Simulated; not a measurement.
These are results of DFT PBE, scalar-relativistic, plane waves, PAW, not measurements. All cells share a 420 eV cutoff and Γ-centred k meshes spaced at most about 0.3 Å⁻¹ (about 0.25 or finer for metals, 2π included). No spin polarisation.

These are static total energies at zero pressure.

Problem. Which of these relaxed structures of Cd₂HgO₃ is the lowest in energy?
A.

```
CELL_PARAMETERS angstrom
3.01782 -1.74090 0.00000
3.01782 1.74090 0.00000
-2.09346 0.00000 9.00082
ATOMIC_POSITIONS crystal
Cd 0.71797 0.71797 0.14877
Cd 0.28203 0.28203 0.85123
Hg 0.50000 0.50000 0.50000
O 0.42954 0.42954 0.27837
O 0.00000 0.00000 0.00000
O 0.57046 0.57046 0.72163
```

B.

```
CELL_PARAMETERS angstrom
3.40413 0.00000 0.00000
-1.70206 2.94806 0.00000
0.00000 0.00000 8.37373
ATOMIC_POSITIONS crystal
Cd 0.33333 0.66667 0.66299
Cd 0.66667 0.33333 0.33701
Hg 0.00000 0.00000 0.00000
O 0.66667 0.33333 0.82178
O 0.00000 0.00000 0.50000
O 0.33333 0.66667 0.17822
```

Solution. A. The other, B, lies 89 meV/atom higher. Forms: A C2/m; B P-3m1. Counting O atoms around Cd and Hg (those within 1.25 times the shortest such distance or 1.15 times the sum of covalent radii; the shortest distance is added where it is long for a bond): A has Cd 6, Hg 2; B has Cd 6, Hg 6 from 2.5 Å. Origin: A, invented, then shaken at random and relaxed again; B, invented. Shaken at random and relaxed again, B falls into A, 89 meV/atom lower, so it is a saddle point or a shallow minimum.

These runs have no spin–orbit coupling, which can matter for Hg. Cells without such a test can be saddle points. Some structure types and database cells were kept out of the candidates from the start, so a known form may be missing.
